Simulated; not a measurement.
Level of theory: DFT PBE, scalar-relativistic, plane waves, PAW. Settings: cutoff 420 eV, Γ-centred meshes spaced at most about 0.3 Å⁻¹, and about 0.25 Å⁻¹ or finer for metals (2π included), Gaussian smearing. No spin polarisation.

Each guess is relaxed in cell and atoms at zero pressure, on a coarse mesh first where it starts far from rest and then on a converged one. The steps can't lower the symmetry of the start, but it can rise. Energies are static (0 K, no zero-point motion).

Two unrelaxed guesses for Be₂Cd₂S:

A.

```yaml
crystal:
  lattice:
    - [4.15237, 0.00000, 0.00000]
    - [-2.07619, 3.59606, 0.00000]
    - [0.00000, 0.00000, 6.64360]
  atoms:
    - { symbol: Be, position: [0.33333, 0.66667, 0.64180] }
    - { symbol: Be, position: [0.66667, 0.33333, 0.35820] }
    - { symbol: Cd, position: [0.33333, 0.66667, 0.26430] }
    - { symbol: Cd, position: [0.66667, 0.33333, 0.73570] }
    - { symbol: S, position: [0.00000, 0.00000, 0.00000] }
```

B.

```yaml
crystal:
  lattice:
    - [3.81005, 0.00000, 0.00000]
    - [-1.90502, 3.29960, 0.00000]
    - [0.00000, 0.00000, 6.53297]
  atoms:
    - { symbol: Be, position: [0.66667, 0.33333, 0.12817] }
    - { symbol: Be, position: [0.33333, 0.66667, 0.87183] }
    - { symbol: Cd, position: [0.66667, 0.33333, 0.78038] }
    - { symbol: Cd, position: [0.33333, 0.66667, 0.21962] }
    - { symbol: S, position: [0.00000, 0.00000, 0.50000] }
```

Task: Which guess leads to the lower structure, and by how much?

Result: Both fall into one structure. A: P-3m1 at 19.8 Å³/atom → P-3m1 at 17.6 Å³/atom; B: P-3m1 at 16.4 Å³/atom → P-3m1 at 17.6 Å³/atom. Conventional cell: a = 3.673 Å, c = 7.538 Å. Be is surrounded by 3 Be at 2.25 Å, 1 Cd at 2.45 Å and 3 Cd at 2.72 Å; around Cd lie 1 Be at 2.45 Å, 3 S at 2.71 Å and 3 Be at 2.72 Å; S has 6 Cd at 2.71 Å.

```cif
data_structure
_symmetry_space_group_name_H-M 'P-3m1'
_symmetry_Int_Tables_number 164
_cell_length_a 3.6726
_cell_length_b 3.6726
_cell_length_c 7.5378
_cell_angle_alpha 90.000
_cell_angle_beta 90.000
_cell_angle_gamma 120.000
_cell_volume 88.05
loop_
_atom_site_label
_atom_site_type_symbol
_atom_site_symmetry_multiplicity
_atom_site_Wyckoff_symbol
_atom_site_fract_x
_atom_site_fract_y
_atom_site_fract_z
_atom_site_occupancy
Be1 Be 2 d 0.33333 0.66667 0.54909 1
Cd1 Cd 2 d 0.33333 0.66667 0.22394 1
S1 S 1 a 0.00000 0.00000 0.00000 1
```

Ends held by symmetry can be saddle points. This end isn't the lowest form computed: that has space group P4mm (No. 99) and lies 0.33 eV/atom below it. Even the lowest of the cells shown lies +0.26 eV/atom against the elements. Some structure types and database cells were kept out of the candidates from the start, so a known form may be missing.
